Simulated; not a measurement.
# λ, α²F and ρ(T) of ZrAl2 in the C11b ordering, part 2 of 4

Question: is the lattice of ZrAl2 in the C11b ordering stable, and if so, what are its coupling constant and resistivity?

DFT PBE, scalar-relativistic, plane waves, PAW.

So far. Step 3 (Relaxing cell and atoms): The largest force is now 0.0011 eV/Å and the largest stress component 0.038 GPa. Step 4 (Tight relaxation): The largest force is now 1.9e-5 eV/Å and the largest stress component 0.0041 GPa, small enough for phonons. The relaxed cell has a = 3.158, c = 11.001 Å (conventional setting).

The structure was built from a prototype and need not be the compound's stable phase.

### 5. Phonons by linear response: q 2×2×2, k 6×6×6

Before any scattering is computed, the phonons show whether the structure is a minimum.

Contents of input.yaml:

```yaml
crystal:
  lattice:
    - [3.1582127499, 0.0, 0.0]
    - [0.0, 3.1582127499, 0.0]
    - [1.579106375, 1.579106375, 5.5003574007]
  atoms:
    - { symbol: Zr, position: [0.0, 0.0, 0.0] }
    - { symbol: Al, position: [0.6763447274, 0.6763447274, 0.6473105452] }
    - { symbol: Al, position: [0.3236552726, 0.3236552726, 0.3526894548] }
kpoints:
  mp_grid: { grid: [6, 6, 6] }
hamiltonian:
  xc: pbe
scf:
  occupations: { method: methfessel_paxton, width: 0.2 }
output:
  eigenvalues: true
phonons:
  method: dfpt
  qmesh: [2, 2, 2]
  temperatures: { t_max: 1000, t_step: 50 }
  qpath:
    path:
      - [[0.0, 0.0, 0.0], [0.5, 0.5, 0.5], [0.5, 0.5, 0.75], [0.5, 0.0, 0.5], [0.0, 0.0, 0.0], [0.0, 0.0, 0.5], [0.45878921, 0.0, 0.7293946]]
      - [[0.54121079, 0.0, 0.2706054], [0.0, 0.0, 0.0]]
      - [[0.5, 0.5, 0.5], [0.54121079, 0.45878921, 0.5]]
      - [[0.45878921, 0.45878921, 0.95878921], [0.0, 0.0, 0.5]]
    npoints: 10
```

Launch:

```console
$ dft run input.yaml --threads 4 --pin off --max-ram 8192MiB --backend cpu --events-out ev --progress --plain --runs-dir out
```

Numbers of over 12 decimals in the logs are rounded to 6 here.

The log of the run:

```text
Warning: phonons: the dynamical matrix that this run interpolates holds no multipole term above the dipole-dipole one, and a site of this crystal is no centre of inversion, so its interpolated transverse optical and acoustic branches and sound speeds can stay off near Gamma, and the density of states and the thermodynamics with them. What a run solves at a wave vector of phonons.qpoints, Gamma apart, where the deck admits one, is free of this, and under fd what a larger phonons.supercell samples
[...]
Crystal: 3 atoms, lattice volume = 54.862 Å³
Basis set: ecut = 420 eV, 1079 PW (Γ), exchange–correlation on 80×80×80 points (8 copies of the dense FFT grid, shifted against one another)
Bands: 13, of which v1, the nominal top of the filled ones, is band 9 counted from 1 (8 counted from 0)
Symmetry: 16 space group operations
k-points: 30 of 216
[...]
SCF iter   1: F=—  HF=-5259.712488 eV  |F-HF|=—  |Δ(HF+E_count)|=         —  Δρ=6.45e-3  dr2=1.07e-1  ethr=1.77e-3  ⟨swp⟩=5.1  Hψ=2176  notcnv=0
[...]
SCF iter   8: F=-5259.692462 eV  HF=-5259.692462 eV  |F-HF|=2.73e-12  |Δ(HF+E_count)|=  4.73e-11  S|Δr|=    0.00e0  Δρ=1.20e-7  dr2=7.90e-12  ethr=1.00e-12  ⟨swp⟩=4.6  Hψ=1908  notcnv=0
SCF 1 converged in 8 iterations: F = -5259.692462 eV  dr2 = 7.90e-12
[...]
SCF iter   1: F=—  HF=-5259.692462 eV  |F-HF|=—  |Δ(HF+E_count)|=         —  Δρ=4.03e-7  dr2=6.38e-11  ethr=7.47e-8  ⟨swp⟩=2.9  Hψ=3308  notcnv=0
eigensolver tolerance schedule: the retry pair's looser diagonalisation over-reported the residual by 210740.93 of it (diagonalisation noise at an unbounded share of the residual, at the tolerance the schedule requests for it); recorded, not acted on — ethr = c·dr2/N_el stays at c = 1.0e-1
[...]
SCF iter   2: F=—  HF=-5259.692462 eV  |F-HF|=—  |Δ(HF+E_count)|=   2.77e-7  S|Δr|=    0.00e0  Δρ=1.94e-7  dr2=2.21e-11  ethr=1.00e-12  ⟨swp⟩=2.9  Hψ=869  notcnv=0
SCF iter   3: F=-5259.692462 eV  HF=-5259.692462 eV  |F-HF|=4.55e-12  |Δ(HF+E_count)|=  9.09e-13  S|Δr|=    0.00e0  Δρ=1.25e-7  dr2=7.35e-12  ethr=1.00e-12  ⟨swp⟩=2.5  Hψ=903  notcnv=0
SCF 2 converged in 3 iterations: F = -5259.692462 eV  dr2 = 7.35e-12
phonons: the bands overlap, so this run is a metal and interpolates without the dipole-dipole term. If the crystal is really an insulator or semiconductor, its LO-TO splitting is missing
NSCF: frozen V_eff on 30 k-points
[...]
DFPT response loops at q = (0, 0, 0) (fractional): preconditioner auto → Kerker (q_TF=auto, 2.266 Å⁻¹) (partly filled bands, converged f_vac=0.000); β = 1.00, the filter's whole step (`scf.mixing.beta` (0.50) is not read by the response loops under this deck's `scf.mixing.preconditioner`; to damp them name `kerker` or `kerker_dos`, under which they read `scf.mixing.beta`, and type it under 1.00, their step now; both keys bind the ground state too); Broyden in place of MSR1
[...]
SCF converged after 8 iterations
Stability not checked: this state was not tested for a lower state beside it, because cold or Methfessel-Paxton smearing, or corrected tetrahedra, fill the levels in a way that the test cannot read (fill_not_monotonic; see scf.lower_state_search)
Free energy (F): -5259.692462 eV
[...]
Internal energy: -5259.690068 eV  (E = F + TS)
E sigma→0 (E₀):  -5259.691864 eV
Entropy (-TS):   -0.002394 eV (-0.798 meV/atom)
Fermi energy:    10.565334 eV
Step filling:    the computed levels leave a gap of 0.0583 eV = 0.3 smearing widths at the electron count; against every level under it full and every level over it empty, smearing changes F+E_penalty+E_count by +2.186 meV and its σ→0 estimate by +2.785 meV
[...]
--- Band table (eV; the first three rows and the last of 30) ---
  k-point 0: bands = [... 5 lower, 6.5715, 6.5771, 9.5558, 12.1600, 12.1600, 12.6834, 14.9972, 15.1430]
  k-point 1: bands = [... 5 lower, 5.3383, 7.8344, 9.5344, 12.2669, 12.2669, 12.4695, 14.9995, 15.3432]
  k-point 2: bands = [... 5 lower, 4.3239, 8.8957, 9.4931, 12.0653, 12.5429, 12.5429, 14.8069, 14.8069]
  k-point 29: bands = [... 5 lower, 7.2186, 7.6005, 8.5300, 9.5502, 9.7548, 10.6631, 12.1479, 13.5908]
--- Phonons (Γ-DFPT): 4 representative perturbations + reference (Σ response iterations 12) ---
  ASR residual: 6.396e-5 → 0.000e0 eV/Å²; symmetrization residual: 7.431e-7 eV/Å²
  ASR residual per site (eV/Å²): 6.40e-5 2.20e-5 2.20e-5
  Γ frequencies (cm⁻¹): 0.00 0.00 0.00 191.38 191.38 204.45 246.44 246.44 303.21
--- Phonons (arbitrary-q DFPT): 4 irreducible q on the 2×2×2 mesh ---
  q = [0.0000, 0.0000, 0.0000] (star 1, of the zone-centre solve; hermiticity 2.53e-7, symmetrization 4.95e-11): -0.00 -0.00 0.00 191.38 191.38 204.45 246.44 246.44 303.21
  q = [0.0000, 0.0000, -0.5000] (star 1, 4 solved perturbations in 152 linear systems a pass and spin channel, the states on 46 of 216 k-point pairs; hermiticity 2.00e-6, symmetrization 9.88e-7): 100.41 106.39 106.39 155.85 155.85 189.52 251.87 251.87 289.47
  q = [0.0000, -0.5000, 0.0000] (star 4, 6 solved perturbations on 68 of 216 k-point pairs; hermiticity 3.51e-7, symmetrization 5.43e-11): 59.00 106.07 154.99 165.99 214.93 218.45 222.52 295.79 301.53
[...]
sum rule: each row above includes the acoustic sum rule's correction from the zone centre's row sums; it moved no ω² by more than (0.47 cm⁻¹)²
  mesh force constants: q→R imaginary residual 1.51e-17; ASR residual 6.396e-5 → 0.000e0 eV/Å²; symmetrization residual 8.882e-15 eV/Å²
  interpolated dispersion: 94 rows × 9 modes
  density of states and harmonic sums: on the 20×20×12 q-mesh, interpolated from the force constants of a 2×2×2 supercell (no non-analytic term)
  largest difference from the sums on the solved wave vectors: F 1.22e-1 eV, S 1.75e-4 and C_V 5.37e-5 eV/K
  zero-point energy: 0.106586 eV/cell   skipped modes (ω ≤ 0): 5, of them read as no rigid motion or as one in doubt: 2 (1.250e-3 modes/cell left out, lowest -23.31 cm⁻¹)   left out of the sums: 2.08e-4 of the cell's modes: C_V's classical limit lies that fraction below 3 k_B per atom; for a crystal, a wire or a layer, F and S can be off by more, and a phonons.interpolated_qmesh denser along its periods is the remedy for the sampling
```

Run time: 16 s. Hardware: 4 threads of Arm Neoverse V2, shared host; peak memory 0.59 GiB.

Reading the cycles: dr2 is the Hartree energy of the density residual (eV), the measure of convergence; HF is the Harris–Foulkes estimate of the energy, which meets the free energy F at convergence.

Numbers from this step:

| Item | Value |
| --- | --- |
| share of imaginary modes in the plain interpolation between solved wavevectors | 4.00e-4 |
| highest frequency, solved or plainly interpolated | 308.9 cm⁻¹ |

Solved on the 2×2×2 mesh alone; all other wavevectors are interpolated. The phonon branches at the labelled points (cm⁻¹):

```
     point  branch 1  branch 2  branch 3  branch 4  branch 5  branch 6  branch 7  branch 8  branch 9
         Γ         0         0         0       191       191       204       246       246       303
   halfway        64       123       134       160       207       210       260       268       302
         X       -23        83       165       182       227       253       258       283       294
   halfway        11        71       177       182       219       252       259       286       293
         P        46        46       183       199       199       252       259       290       290
   halfway        90        93       149       180       193       234       264       285       295
         N        59       106       155       166       215       218       222       296       302
   halfway        73       101       127       162       183       198       242       275       306
         Γ         0         0         0       191       191       204       246       246       303
   halfway        64        67        67       178       178       200       249       249       296
         M       100       106       106       156       156       190       252       252       290
   halfway        57        86       113       178       192       214       243       269       292
         S        75       103       109       200       215       217       224       294       299
jump to S0        75       103       109       200       215       217       224       294       299
   halfway        70       123       140       157       165       201       241       278       308
         Γ         0         0         0       191       191       204       246       246       303
 jump to X       -23        83       165       182       227       253       258       283       294
   halfway       -17        84       165       182       225       254       258       283       294
         R        22        86       165       180       221       256       256       285       293
 jump to G        22        86       165       180       221       256       256       285       293
   halfway       106       110       135       137       180       224       261       276       294
         M       100       106       106       156       156       190       252       252       290
```

The phonon branches as a text plot (rows in cm⁻¹; labels by their first letter):

```
    302 |*******         *************         ********    *
    288 |       ***********  **       ************     **** *****
    274 |     ****             **          **     **      ****
    260 |  ***************       **      **         ** *** *****
    247 |***    *  *****  *     ************      ***** ***   ***
    233 |      *   *    **** ***            *** **         *
    219 |       *** *      ***             ******      *    **
    205 |** ****     ***   *  **   ***    * **** **   * *     *
    191 |*** *  ***   *****   * ********** **  **  ****  *   ****
    177 |  **  *   ***   *    ****    *   **    ** **  **   *  *
    164 |   * *   **  **  ****  *      * **      ***   *****    *
    150 |    *   *      ** ***          *                 ** ****
    136 |    ****             *                  **         *
    122 |     *                **              *****      ** **
    108 |   *  *          **** *        *********  *     ** *  **
     94 |       *        *    * **     ****  *****  *   **   ****
     81 |  *     ***   ** *    *      *   ***       *  *      **
     67 |  *  **    * **   * *  ***           *   *  *  *
     53 |   **  *    **     *    *         ***     * *
     39 | *      *                *  *              *
     25 |  *        *             **                 *
     11 | *                        **                  *
     -3 |*        *                                   *
    -16 |          *
         Γ         X P      N       Γ   M    S|S     ΓR|G       M
```

Lowest modes at the softest wavevector of the mesh. The modes at q = (0.500, 0.500, 0.000) (shares of kinetic energy by element, %) (negative means imaginary):

| mode | frequency (cm⁻¹) | Zr % | Al % |
| --- | --- | --- | --- |
| 1 | -23.3 | 11 | 89 |
| 2 | 83.2 | 0 | 100 |
| 3 | 165.4 | 80 | 20 |
| 4 | 182.4 | 90 | 10 |
| 5 | 227.2 | 89 | 11 |
| 6 | 252.7 | 0 | 100 |

Displacements in mode 1 (-23.3 cm⁻¹), the largest set to 1, in the home cell:
```
Zr1 -0.27 -0.27  0.00
Al2 -1.00 -1.00  0.00
Al3 -1.00 -1.00  0.00
```

Displacements in mode 2 (83.2 cm⁻¹), the largest set to 1, in the home cell:
```
Zr1  0.00  0.00  0.00
Al2  1.00 -1.00  0.00
Al3 -1.00  1.00  0.00
```

Among the solved wavevectors the lowest mode, translations apart, is -23.3 cm⁻¹, imaginary.

### 6. Phonons: q 2×2×2, k 8×8×8

An imaginary mode on so few k-points may come from the sampling, so the phonons are repeated with another k mesh.

Edit input.yaml of step 5 so:

```diff
@@ -10,3 +10,3 @@
 kpoints:
-  mp_grid: { grid: [6, 6, 6] }
+  mp_grid: { grid: [8, 8, 8] }
 hamiltonian:
```

The log of the run:

```text
[...]
Crystal: 3 atoms, lattice volume = 54.862 Å³
Basis set: ecut = 420 eV, 1079 PW (Γ), exchange–correlation on 80×80×80 points (8 copies of the dense FFT grid, shifted against one another)
Bands: 13, of which v1, the nominal top of the filled ones, is band 9 counted from 1 (8 counted from 0)
Symmetry: 16 space group operations
k-points: 59 of 512
[...]
SCF iter   1: F=—  HF=-5259.739925 eV  |F-HF|=—  |Δ(HF+E_count)|=         —  Δρ=4.86e-3  dr2=6.09e-2  ethr=1.77e-3  ⟨swp⟩=5.1  Hψ=4265  notcnv=0
[...]
SCF iter   8: F=-5259.729840 eV  HF=-5259.729840 eV  |F-HF|=0.00e0  |Δ(HF+E_count)|=  3.64e-12  S|Δr|=    0.00e0  Δρ=5.99e-8  dr2=1.07e-12  ethr=1.00e-12  ⟨swp⟩=5.3  Hψ=3258  notcnv=0
SCF 1 converged in 8 iterations: F = -5259.729840 eV  dr2 = 1.07e-12
[...]
SCF iter   3: F=-5259.729840 eV  HF=-5259.729840 eV  |F-HF|=3.64e-12  |Δ(HF+E_count)|=  9.09e-13  S|Δr|=    0.00e0  Δρ=1.22e-7  dr2=5.39e-12  ethr=1.00e-12  ⟨swp⟩=2.5  Hψ=1679  notcnv=0
SCF 2 converged in 3 iterations: F = -5259.729840 eV  dr2 = 5.39e-12
[...]
SCF converged after 8 iterations
[...]
Free energy (F): -5259.729840 eV
[...]
Internal energy: -5259.731833 eV  (E = F + TS)
E sigma→0 (E₀):  -5259.730338 eV
Entropy (-TS):   0.001992 eV (0.664 meV/atom)
Fermi energy:    10.620255 eV
[...]
--- Band table (eV; the first three rows and the last of 59) ---
  k-point 0: bands = [... 5 lower, 6.5500, 6.5796, 9.5019, 12.1442, 12.1442, 12.6661, 14.9380, 15.1672]
  k-point 1: bands = [... 5 lower, 5.6266, 7.5156, 9.4897, 12.2040, 12.2040, 12.5411, 14.9394, 15.2812]
  k-point 2: bands = [... 5 lower, 4.7788, 8.3930, 9.4609, 12.2579, 12.3712, 12.3712, 14.9426, 15.2467]
  k-point 58: bands = [... 5 lower, 7.3970, 7.3970, 8.4855, 9.9444, 10.0709, 10.0709, 11.9099, 14.2766]
[...]
ASR residual: 2.405e-5 → 0.000e0 eV/Å²; symmetrization residual: 4.775e-7 eV/Å²
  ASR residual per site (eV/Å²): 2.41e-5 1.68e-5 1.68e-5
  Γ frequencies (cm⁻¹): 0.00 0.00 0.00 192.50 192.50 207.78 245.77 245.77 278.00
--- Phonons (arbitrary-q DFPT): 4 irreducible q on the 2×2×2 mesh ---
[...]
interpolated dispersion: 94 rows × 9 modes
[...]
zero-point energy: 0.107398 eV/cell   skipped modes (ω ≤ 0): 3   left out of the sums: 6.94e-5 of the cell's modes: C_V's classical limit lies that fraction below 3 k_B per atom; for a crystal, a wire or a layer, F and S can be off by more, and a phonons.interpolated_qmesh denser along its periods is the remedy for the sampling
```

Wall time 30 s (4 threads); peak memory 0.69 GiB; 1.9 min of CPU time.

Numbers from this step:

| Quantity | Value |
| --- | --- |
| zero point energy | 0.1074 eV/cell |
| share of imaginary modes in the plain interpolation between solved wavevectors | 0 |
| highest frequency, solved or plainly interpolated | 309.8 cm⁻¹ |
| Debye temperature (second moment) | 384 K |

Solved on the 2×2×2 mesh alone; all other wavevectors are interpolated. Phonon branches along the path, in cm⁻¹:

| point | branch 1 | branch 2 | branch 3 | branch 4 | branch 5 | branch 6 | branch 7 | branch 8 | branch 9 |
| --- | --- | --- | --- | --- | --- | --- | --- | --- | --- |
| Γ | 0 | 0 | 0 | 192 | 192 | 208 | 246 | 246 | 278 |
| halfway | 66 | 123 | 132 | 160 | 202 | 205 | 268 | 269 | 299 |
| X | 58 | 112 | 168 | 174 | 222 | 259 | 263 | 281 | 292 |
| halfway | 65 | 102 | 174 | 179 | 215 | 257 | 264 | 283 | 290 |
| P | 82 | 82 | 174 | 198 | 198 | 256 | 265 | 287 | 287 |
| halfway | 100 | 100 | 149 | 178 | 194 | 235 | 261 | 292 | 297 |
| N | 60 | 91 | 157 | 164 | 214 | 220 | 224 | 305 | 306 |
| halfway | 62 | 100 | 121 | 161 | 182 | 198 | 243 | 283 | 299 |
| Γ | 0 | 0 | 0 | 192 | 192 | 208 | 246 | 246 | 278 |
| halfway | 63 | 63 | 77 | 177 | 177 | 207 | 253 | 253 | 283 |
| M | 99 | 99 | 112 | 156 | 156 | 204 | 259 | 259 | 288 |
| halfway | 64 | 88 | 103 | 179 | 199 | 217 | 248 | 279 | 292 |
| S | 80 | 95 | 104 | 202 | 212 | 217 | 225 | 302 | 306 |
| jump to S0 | 80 | 95 | 104 | 202 | 212 | 217 | 225 | 302 | 306 |
| halfway | 58 | 121 | 135 | 157 | 159 | 202 | 241 | 286 | 301 |
| Γ | 0 | 0 | 0 | 192 | 192 | 208 | 246 | 246 | 278 |
| jump to X | 58 | 112 | 168 | 174 | 222 | 259 | 263 | 281 | 292 |
| halfway | 60 | 113 | 168 | 173 | 220 | 260 | 262 | 282 | 291 |
| R | 65 | 114 | 168 | 171 | 216 | 260 | 262 | 284 | 291 |
| jump to G | 65 | 114 | 168 | 171 | 216 | 260 | 262 | 284 | 291 |
| halfway | 105 | 112 | 132 | 148 | 182 | 225 | 271 | 278 | 297 |
| M | 99 | 99 | 112 | 156 | 156 | 204 | 259 | 259 | 288 |

The phonon branches as a text plot (rows in cm⁻¹; labels by their first letter):

```
    303 |    ***         ********            ******       **
    290 |  **   **********    ** *    *******     ***  **** *****
    278 |**    ******           * ****     *       * *** *****
    265 |  **************        *      ***         ** **   *****
    252 |****   **  **** **      ******* ***          * **
    239 |               *     ***           **   *****    **
    226 |      *  **     *****              *****           *
    213 |*     ***  *       **      **   *** ** **    **     * *
    200 | *****      ****  *  ******  ***  *** *  ****  *    ** *
    187 |*** *  **  *  ****   * ******    * *  **   ***  *  *  *
    174 |  **  *  ****   *    ** *    *  * *     * **  *
    161 |   * *   *   *  *****  *      ****       *    *****   **
    148 |    *  **     **    *                           ******
    136 |     **              *                  **       ***
    123 |    **                **               ***     ** * *
    110 |   *  *  **           *       **  **  **  *   * *  * ***
     97 |   *   **  *  ****** * *      ****  ***   *         ****
     84 |  *         **   *  **  *    *   ***  **   *   *     *
     71 |  *  ****  *          *      *       *  *
     58 |    *    **       ***  ***        ***    *  * *
     45 | * *                    **  *             *
     32 | **                      **                *
     19 |                          **                *
      6 |**                                           *
         Γ         X P      N       Γ   M    S|S     ΓR|G       M
```

Lowest modes at the softest wavevector of the mesh. The modes at q = (0.500, 0.500, 0.500) (shares of kinetic energy by element, %):

```
mode  frequency (cm⁻¹)  Zr %  Al %
   1              57.7    13    87
   2             112.4     0   100
   3             168.4    78    22
   4             173.5    91     9
   5             221.6    87    13
   6             258.9     0   100
```

Displacements in mode 1 (57.7 cm⁻¹), the largest set to 1, in the home cell:
```
Zr1  0.30 -0.30  0.00
Al2  1.00 -1.00  0.00
Al3 -1.00  1.00  0.00
```

Displacements in mode 6 (258.9 cm⁻¹), the largest set to 1, in the home cell:
```
Zr1 0.00 0.00 0.00
Al2 0.00 0.00 1.00
Al3 0.00 0.00 1.00
```

Among the solved wavevectors the lowest mode, translations apart, is 57.7 cm⁻¹, so these are real on this k mesh.

[end of part 2 of 4]

[Logs are printed without paths, hosts, clocks, repeated set-up lines and the standing remarks that a program may print on its own settings, such as how far it seeks lower states.]

[Hosts, paths, dates, database ids (printed as entryN), source tags and the programs' standing remarks are cut or masked in the printed files.]
